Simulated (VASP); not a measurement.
# K: band structure

K, Im-3m (no. 229), 1 atom in the cell. PBEsol; PAW potentials K_sv (PBE set).

What the run is for: bands; Route: KPOINTS_OPT.

## Input

INCAR:
```
SYSTEM = K
GGA = PS
ISMEAR = 2
SIGMA = 0.05
LWAVE = .FALSE.
LCHARG = .FALSE.
NBANDS = 29
PREC = Accurate
LASPH = .TRUE.
LREAL = .FALSE.
ALGO = Normal
EDIFF = 1E-7
NELM = 120
GGA_COMPAT = .FALSE.
ENCUT = 520
```

KPOINTS:
```
Automatic mesh
0
Gamma
  11 11 11
  0 0 0
```

KPOINTS_OPT:
```
path GHNGPH,PN
12
line-mode
reciprocal
 0.0000000000  0.0000000000  0.0000000000  G
 0.5000000000 -0.5000000000  0.5000000000  H

 0.5000000000 -0.5000000000  0.5000000000  H
 0.0000000000  0.0000000000  0.5000000000  N

 0.0000000000  0.0000000000  0.5000000000  N
 0.0000000000  0.0000000000  0.0000000000  G

 0.0000000000  0.0000000000  0.0000000000  G
 0.2500000000  0.2500000000  0.2500000000  P

 0.2500000000  0.2500000000  0.2500000000  P
 0.5000000000 -0.5000000000  0.5000000000  H

 0.2500000000  0.2500000000  0.2500000000  P
 0.0000000000  0.0000000000  0.5000000000  N
```

POSCAR:
```
K
1.0
   -2.6975585167      2.6975585167      2.6975585167
    2.6975585167     -2.6975585167      2.6975585167
    2.6975585167      2.6975585167     -2.6975585167
K
1
Direct
    0.0000000000      0.0000000000      0.0000000000
```

Commands:
```
cat potpaw_PBE.64/K_sv/POTCAR > POTCAR
mpirun -np 1 vasp_std > vasp.out
```

## Result

- Smallest gap over path and mesh (eV): 0.000
- Fermi level (eV): -0.298

VASP 6.6.1 took 76 s on 1 core (Intel Xeon 6975P-C (Granite Rapids)), a shared host.
